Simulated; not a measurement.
A series in volume scale on Ag

Results calculated with an electronic-structure code, not measured. Plane-wave DFT, scalar-relativistic PAW made under PBE with cores redone for the functional, no dispersion; the given relaxed cell is scaled uniformly, energy at zero smearing counts from the unscaled cell, pressure at the given Fermi-Dirac smearing is positive in compression.

The cell before it is scaled or strained (space group P6_3/mmc, No. 194):
```
CELL_PARAMETERS angstrom
2.92190 0.00000 0.00000
-1.46090 2.53040 0.00000
0.00000 0.00000 9.65500
ATOMIC_POSITIONS crystal
Ag 0.33333 0.66667 0.25000
Ag 0.66667 0.33333 0.75000
Ag 0.00000 0.00000 0.00000
Ag 0.00000 0.00000 0.50000
```

Settings of every row: spin polarised no; functional PBE; wave cutoff 420 eV; smearing width 0.1 eV; k mesh 16x16x5.

Atom starting moment: 0 on all atoms.

Limits: the cell comes from a prototype or a list of computed structures and needn't be the stable phase.

| row | volume scale | V (Å³/atom) | energy change per atom (meV) | pressure (GPa) |
| --- | --- | --- | --- | --- |
| 1 | 0.88 | 15.705 | 99.33 | 16.98 |
| 2 | 0.92 | 16.419 | 40.42 | 9.81 |
| 3 | 0.96 | 17.132 | ? | ? |
| 4 | 1.04 | 18.56 | 6.81 | -3.06 |
| 5 | 1.08 | 19.274 | 26.08 | -5.49 |
| 6 | 1.12 | 19.988 | 54.81 | -7.33 |

Question: what energy change per atom and pressure should row 3 give?

Worked fit of energy change per atom. Take u = (V_r/V)^(2/3) − 1 with V_r = 18.56 Å³ an atom, which is twice the finite (Eulerian) strain; such expansions in the strain, on which the Birch-Murnaghan equation of state is built, carry the rest volume and the bulk modulus. The shown rows have u = 0.11779, 0.08514, 0, -0.02485, -0.04821. Least squares give energy change per atom = 5.914 − 506.444 × u + 10955.72 × u² meV; a straight line predicts inner rows, each left out in turn, worse (root mean square 31 against 2.5 meV). The rows lie off it by 1.07, -1.79, 0.90, 0.82, -0.98 (root mean square 1.2 meV). The withheld row has u = 0.05482, so the fit gives 5.914 − 506.444 × (0.05482) + 10955.72 × (0.05482)² = 11.08 meV.

The calculation gave 9.52 meV. The fit lies 1.56 meV (16 % of the value, 1.7 % of the column's range) above it; its largest miss of a shown row is 1.79 meV.

Worked fit of pressure. Take u = (V_r/V)^(2/3) − 1 with V_r = 18.56 Å³ an atom, which is twice the finite (Eulerian) strain; such expansions in the strain, on which the Birch-Murnaghan equation of state is built, carry the rest volume and the bulk modulus. The shown rows have u = 0.11779, 0.08514, 0, -0.02485, -0.04821. Least squares give pressure = −3.125 + 110.221 × u + 507.71 × u² GPa; a straight line predicts inner rows, each left out in turn, worse (root mean square 1.5 against 0.18 GPa). The rows lie off it by 0.08, -0.13, 0.06, 0.06, -0.07 (root mean square 0.084 GPa). The withheld row has u = 0.05482, so the fit gives −3.125 + 110.221 × (0.05482) + 507.71 × (0.05482)² = 4.44 GPa.

The calculation gave 4.33 GPa. The fit lies 0.11 GPa (2.5 % of the value, 0.45 % of the column's range) above it; its largest miss of a shown row is 0.13 GPa.

Run times: 7 timed runs behind this (PBE equation of state; inputs of 4 atoms) took 12 to 18 s of wall time each (median 14 s), on one thread (processor not recorded). The program was a development build.
